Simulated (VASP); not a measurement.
# BaF₂ in VASP 6.6.1, single-point calculation

INCAR

```
NELM = 120
LWAVE = .FALSE.
IBRION = -1
PREC = Accurate
ENCUT = 520
EDIFF = 1E-7
ISIF = 2
SIGMA = 0.02
ISMEAR = -1
LASPH = .TRUE.
NSW = 0
METAGGA = MBJ
LREAL = .FALSE.
NBANDS = 19
LCHARG = .FALSE.
```

KPOINTS

```
KPOINTS created by Atomic Simulation Environment
0
Gamma
8 8 8
0 0 0
```

POSCAR

```
Ba F
 1.0000000000000000
     0.0000000000000000    2.9732772210000000    2.9732772210000000
     2.9732772210000000    0.0000000000000000    2.9732772210000000
     2.9732772210000000    2.9732772210000000    0.0000000000000000
 Ba  F
   1   2
Cartesian
  0.0000000000000000  0.0000000000000000  0.0000000000000000
  1.4866386105000000  1.4866386105000000  1.4866386105000000
  4.4599158315000000  4.4599158315000000  4.4599158315000000
```

The recommended PBE PAW datasets give the neutral cell 24 valence electrons.

Command

```
mpirun -np 1 vasp_std
```

Q: Predict the outcome of this run.

A: VASP stopped with an error.

OSZICAR

```
N       E                     dE             d eps       ncg     rms          rms(c)
DAV:   1     0.573650927657E+03    0.57365E+03   -0.13347E+04  1102   0.120E+03
DAV:   2     0.414455529530E+03   -0.15920E+03   -0.15393E+03  1358   0.268E+02
DAV:   3     0.406944157488E+03   -0.75114E+01   -0.74752E+01  1468   0.583E+01
DAV:   4     0.406828008809E+03   -0.11615E+00   -0.11589E+00  1339   0.680E+00
DAV:   5     0.406825541754E+03   -0.24671E-02   -0.24665E-02  1296   0.749E-01    0.813E+00
DAV:   6     0.405756285228E+03   -0.10693E+01   -0.14470E+01  1216   0.395E+01    0.497E+00
DAV:   7     0.406888651312E+03    0.11324E+01   -0.62959E-01  1164   0.700E+00    0.265E+00
DAV:   8     0.408710574698E+03    0.18219E+01   -0.22043E+00  1110   0.134E+01    0.189E+00
DAV:   9     0.408547168503E+03   -0.16341E+00   -0.12961E+00  1117   0.867E+00    0.139E+00
DAV:  10     0.394079985706E+03   -0.14467E+02   -0.15758E+02  1390   0.122E+02    0.694E+00
...
DAV:  62     0.408853343254E+03    0.33392E+00   -0.14035E-01  1141   0.332E+00    0.162E+00
DAV:  63     0.409224879083E+03    0.37154E+00   -0.55249E-02  1149   0.197E+00    0.172E+00
DAV:  64     0.409497703361E+03    0.27282E+00   -0.13422E-02  1277   0.123E+00    0.154E+00
DAV:  65     0.161406324858E+03   -0.24809E+03   -0.20424E+03  1716   0.365E+02    0.330E+01
DAV:  66     0.375893459798E+03    0.21449E+03   -0.96702E+02  1607   0.189E+02    0.171E+01
DAV:  67     0.331031101309E+03   -0.44862E+02   -0.96824E+02  1695   0.154E+02    0.458E+01
DAV:  68     0.369713025486E+03    0.38682E+02   -0.22710E+03  1225   0.369E+02    0.564E+01
DAV:  69     0.466360035668E+03    0.96647E+02   -0.10806E+03  1746   0.204E+02    0.320E+01
DAV:  70     0.393935279926E+03   -0.72425E+02   -0.91286E+02  1132   0.197E+02    0.172E+01
DAV:  71     0.381041796337E+03   -0.12893E+02   -0.36294E+02  1684   0.105E+02    0.418E+01
```

Standard output (part)

```
POSCAR found type information on POSCAR BaF
 POSCAR found :  2 types and       3 ions
 LDA part: xc-table for (None), standard interpolation
 POSCAR, INCAR and KPOINTS ok, starting setup
 WAVECAR not read
 entering main loop
|     EEEEEEE  RRRRRR   RRRRRR   OOOOOOO  RRRRRR      ###     ###     ###     |
|     E        R     R  R     R  O     O  R     R     ###     ###     ###     |
|     E        R     R  R     R  O     O  R     R     ###     ###     ###     |
|     EEEEE    RRRRRR   RRRRRR   O     O  RRRRRR       #       #       #      |
|     E        R    R   R    R   O     O  R    R      ###     ###     ###     |
|     EEEEEEE  R     R  R     R  OOOOOOO  R     R     ###     ###     ###     |
|     EDDAV: Call to ZHEGV failed. Returncode = 7 1 8                         |
|       ---->  I REFUSE TO CONTINUE WITH THIS SICK JOB ... BYE!!! <----       |
```

Time and hardware: the VASP run behind this (3 atoms in its input) lasted 2.5 min of wall time on one MPI rank of Intel Xeon Platinum 8488C. The host was shared, so the time is rough.
